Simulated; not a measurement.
## Calculated core-level photoemission for ZrS

Cell: a COD entry whose atoms were relaxed with PBE, the cell held, repeated to a supercell; a hole's nearest image is 7.4 Å away.

Space group Fm-3m (No. 225); a = 5.2500 Å.

| site | Wyckoff | site symmetry | x | y | z |
| --- | --- | --- | --- | --- | --- |
| Zr1 | 4a | m-3m | 0.0000 | 0.0000 | 0.0000 |
| S9 | 4b | m-3m | 0.5000 | 0.5000 | 0.5000 |

One atom of each set is listed; the run and its k-mesh use a cell of 16 atoms with edges of 7.42, 7.42, 7.42 Å.

The numbers come from a DFT calculation (PBE, plane waves and PAW, scalar-relativistic, 420 eV cutoff, Γ-centred 4×4×4 k-points, Fermi–Dirac smearing 0.05 eV).

Each value is a total-energy difference between the cell with one core hole and the ground state (ΔSCF), counted from the Fermi energy. The valence electrons get no spin in the cell with the hole, so they can't polarise against the unpaired core electron; that puts absolute values high, by some tenths of an eV and in some cases by about 1 eV.

(1) What binding energies does the calculation give for Zr 3d, S 2p?

Absolute PBE values can be off by an eV or more, and the 3d and 4f lines of heavy atoms by several eV. Multiplets, satellites and widths aren't calculated.

The run took 59 s of wall time (59 s of CPU time) and 0.64 GiB at its peak, on 1 thread of Arm Neoverse V1 (aarch64; 8 cores open to the job, memory cap 2.5 GiB, no GPU), a shared host with a load of 0.7 a core.

Answers

(1) 

```json
{"line": "Zr 3d", "atom": "1", "first shell": "6 S at 2.62 Å", "E_B (eV)": "179.0", "j = l + ½ / j = l − ½ (eV)": "178.1 / 180.5"}
{"line": "S 2p", "atom": "9", "first shell": "6 Zr at 2.62 Å", "E_B (eV)": "163.4", "j = l + ½ / j = l − ½ (eV)": "163.0 / 164.2"}
```

For p, d and f shells E_B is the weighted mean of the two lines, whose splitting comes from the free atom's Dirac orbitals.
